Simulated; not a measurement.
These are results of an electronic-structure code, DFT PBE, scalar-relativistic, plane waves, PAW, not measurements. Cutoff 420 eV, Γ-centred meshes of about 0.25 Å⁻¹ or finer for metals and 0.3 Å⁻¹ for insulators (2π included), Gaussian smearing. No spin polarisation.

Temperature and zero-point effects are left out.

Compare these two cells of Ti₄Mo, each relaxed at this level.

A.

```yaml
crystal:
  lattice:
    - [-1.58552, 1.58552, 8.39608]
    - [1.58552, -1.58552, 8.39608]
    - [1.58552, 1.58552, -8.39608]
  atoms:
    - { symbol: Ti, position: [0.19744, 0.19744, 0.00000] }
    - { symbol: Ti, position: [0.58864, 0.58864, 0.00000] }
    - { symbol: Ti, position: [0.41136, 0.41136, 0.00000] }
    - { symbol: Ti, position: [0.80256, 0.80256, 0.00000] }
    - { symbol: Mo, position: [0.00000, 0.00000, 0.00000] }
```

B.

```yaml
crystal:
  lattice:
    - [0.00000, 2.40020, 11.35229]
    - [1.54938, 0.00000, 11.35229]
    - [1.54938, 2.40020, 0.00000]
  atoms:
    - { symbol: Ti, position: [0.59194, 0.59194, 0.40806] }
    - { symbol: Ti, position: [0.19870, 0.19870, 0.80130] }
    - { symbol: Ti, position: [0.40806, 0.40806, 0.59194] }
    - { symbol: Ti, position: [0.80130, 0.80130, 0.19870] }
    - { symbol: Mo, position: [0.00000, 0.00000, 0.00000] }
```

Question: Which form is favoured at zero pressure, and by what margin per atom?

Answer: A is lower, by 18 meV/atom. A has Ti and Mo ordered on bcc sites, space group I4/mmm (No. 139), 16.9 Å³/atom and no gap on its mesh; B has Ti and Mo ordered on bcc sites, space group Fmmm (No. 69), 16.9 Å³/atom and no gap. Counting all near atoms (those within 1.25 times the shortest distance at each site; a plus sign parts nearer from farther groups; a slash parts the counts of unlike sites), A has Ti 13, Mo 8+6 and B has Ti 12/14, Mo 14. In A, Ti on its first site has 8 Ti at 2.85–2.89 Å, 4 Ti at 3.17 Å, 1 Mo at 3.32 Å and 1 Ti at 3.59 Å; Ti on its second site has 4 Mo at 2.69 Å, 5 Ti at 2.89–2.98 Å, 4 Ti at 3.17 Å and 1 Ti at 3.59 Å; Mo is surrounded by 8 Ti at 2.69 Å, 4 Mo at 3.17 Å and 2 Ti at 3.32 Å. In B, around Ti on its first site lie 2 Mo at 2.60 Å, 6 Ti at 2.86–2.88 Å, 2 Ti at 3.10 Å, 2 Mo at 3.18 Å and 2 Ti at 3.41 Å; Ti on its second site has 8 Ti at 2.80–2.88 Å, 2 Ti at 3.10 Å and 4 Ti at 3.34–3.41 Å; Mo is surrounded by 4 Ti at 2.60 Å, 4 Mo at 2.86 Å, 2 Mo at 3.10 Å and 4 Ti at 3.18 Å. Both come from trial cells of a structure search, whose lowest cell (I4/m, 16.9 Å³/atom) lies 51 meV/atom below the lower of the two.

For metals, differences of a few meV/atom aren't resolved. Trial moments fell under 0.15 μB along the way in I4/mmm and Fmmm; another start might hold them. Cells relaxed within their symmetry can be saddle points. Some candidate types were left out of the draw beforehand, so a known form may be missing.

Wall times with 5 atoms in the input, where recorded: PBE single point (2 runs), 23 to 25 s each; PBE cell relaxation (3 runs), 50 s to 2.4 min each. They ran on one thread of Intel Xeon 6975P-C (Granite Rapids). Launch command: `dft run input.yaml --threads 1 --pin off --max-ram 2560MiB --backend cpu --events-out ev --progress --plain --runs-dir out`. This isn't a like-for-like benchmark. The hosts were shared, and the program was a development build.
